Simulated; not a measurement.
A relaxation computed with an electronic-structure code, from input to last step.

```yaml
crystal:
  lattice:
    - [-2.22853819, 2.22853819, 2.8166950021]
    - [2.22853819, -2.22853819, 2.8166950021]
    - [2.22853819, 2.22853819, -2.8166950021]
  atoms:
    - { symbol: Nb, position: [0.75, 0.25, 0.5] }
    - { symbol: Nb, position: [0.25, 0.75, 0.5] }
    - { symbol: Cl, position: [0.0, 0.0, 0.0] }
basis:
  ecutwfc: 420
kpoints:
  mp_grid: { grid: [6, 6, 6] }
hamiltonian:
  xc: pbe
scf:
  occupations: { method: gaussian, width: 0.1 }
  lower_state_search: "off"
output:
  forces: true
  stress: true
  eigenvalues: true
relax:
  adjacent_minimum: "off"
  f_tol: 0.04
  max_steps: 70
  cell: { stress_tol: 0.4 }
```

```bash
dft run input.yaml --threads 1 --pin off --max-ram 2560MiB --backend cpu --events-out ev --progress --plain --runs-dir out
```

The calculation used an electronic-structure code, DFT PBE, scalar-relativistic, plane waves, PAW.

Of 4 frames 4 are shown, positions in Å and forces in eV/Å; the SCF threshold varies from step to step. Steps run on the plane waves of an earlier cell, with a Pulay correction in the pressure. The basis is chosen afresh for the last frame, the zero of the energies, and at times for earlier ones too; energy and pressure step there, also at an unchanged geometry.

```xyz
3
Lattice="-2.2285 2.2285 2.8167 2.2285 -2.2285 2.8167 2.2285 2.2285 -2.8167" Properties=species:S:1:pos:R:3:forces:R:3 pbc="T T T" step=1 free_energy_over_end_meV_per_atom=17.68 pressure_GPa=-5.02
Nb    0.0000    2.2285    1.4083    0.0000    0.0000    0.0000
Nb    2.2285    0.0000    1.4083    0.0000    0.0000    0.0000
Cl    0.0000    0.0000    0.0000    0.0000    0.0000    0.0000
3
Lattice="-2.1650 2.1650 2.7884 2.1650 -2.1650 2.7884 2.1650 2.1650 -2.7884" Properties=species:S:1:pos:R:3:forces:R:3 pbc="T T T" step=2 free_energy_over_end_meV_per_atom=1.97 pressure_GPa=1.97
Nb    0.0000    2.1650    1.3942    0.0000    0.0000    0.0000
Nb    2.1650    0.0000    1.3942    0.0000    0.0000    0.0000
Cl    0.0000    0.0000    0.0000    0.0000    0.0000    0.0000
3
Lattice="-2.1714 2.1714 2.8179 2.1714 -2.1714 2.8179 2.1714 2.1714 -2.8179" Properties=species:S:1:pos:R:3:forces:R:3 pbc="T T T" step=3 free_energy_over_end_meV_per_atom=-0.10 pressure_GPa=-0.10
Nb    0.0000    2.1714    1.4090    0.0000    0.0000    0.0000
Nb    2.1714    0.0000    1.4090    0.0000    0.0000    0.0000
Cl    0.0000    0.0000    0.0000    0.0000    0.0000    0.0000
3
Lattice="-2.1714 2.1714 2.8179 2.1714 -2.1714 2.8179 2.1714 2.1714 -2.8179" Properties=species:S:1:pos:R:3:forces:R:3 pbc="T T T" step=4 free_energy_over_end_meV_per_atom=0.00 pressure_GPa=-0.10
Nb    0.0000    2.1714    1.4090    0.0000    0.0000    0.0000
Nb    2.1714    0.0000    1.4090    0.0000    0.0000    0.0000
Cl    0.0000    0.0000    0.0000    0.0000    0.0000    0.0000
```

The start puts this composition into another compound's structure type, which needn't suit it. At the end the space group is I4/mmm (tolerance 0.05 Å).

The run took 3.6 s on 1 thread of AMD EPYC 9R45 96-Core Processor (Zen 5) (shared host), peak memory 0.37 GiB.

The k mesh is coarse. Spin polarisation was left out, and a magnetic state may lie lower.